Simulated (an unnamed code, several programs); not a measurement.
SrHfN2 as one 4-atom ordering (P3m1) on the wurtzite lattice, relaxed with PBE in the unnamed code (plane waves, PAW): the symmetry is P3m1 (No. 156, trigonal); a = 3.703 Å, c = 6.237 Å in the conventional setting, 18.51 Å³ an atom. Around Sr lie 4 N at 2.37–2.77 Å; around Hf lie 4 N at 1.92–2.20 Å; around N lie 3 Hf at 2.20 Å and 1 Sr at 2.77 Å; around N lie 1 Hf at 1.92 Å and 3 Sr at 2.37 Å. The cell was then scaled with its shape and fractional coordinates held, which makes it stiffer than a relaxed compression. The cell comes from a prototype generator: it can be a known phase or a hypothetical one. Spin polarisation is off.

```tsv
V (Å³/atom)	E (meV/atom)
17.401	25.97
18.511	0.00
19.067	5.52
19.622	21.21
```

Question: Pass a cubic E = c₀ + c₁u + c₂u² + c₃u³, with u = V − 18.650 Å³, through these points.

Answer: c₀ = 0.33, c₁ = +5.005, c₂ = 18.476, c₃ = -1.5727 (meV and Å³).

Question: Where is the minimum, and what bulk modulus follows?

Answer: dE/du = 0 at u = -0.133, so V₀ = 18.52 Å³. B = V₀ d²E/dV² = 18.52 × (2c₂ + 6c₃u) = 18.52 × 38.208 = 707 meV/Å³, and 1 meV/Å³ is 0.16022 GPa: 113 GPa. A third-order Birch-Murnaghan fit to all five points gives 18.51 Å³ and 113 GPa.

Question: Predict the energy and the pressure at the withheld volume, 17.956 Å³.

Answer: With u = -0.694: E ≈ 6.28 meV and P = −dE/dV ≈ +3.67 GPa. The run gives 6.15 meV and, from its stress, +3.66 GPa.

Timing: 5 of the runs behind this (PBE single point; inputs of 4 atoms) needed 2.7 to 3.2 s of wall time each (median 2.8 s), on 2 threads of Arm Neoverse V1. Launch command: `dft run input.yaml --threads 2 --pin off --max-ram 2764MiB --backend cpu --events-out ev --progress --plain --runs-dir out`. The hosts were shared with other jobs. The unnamed code was a development build.
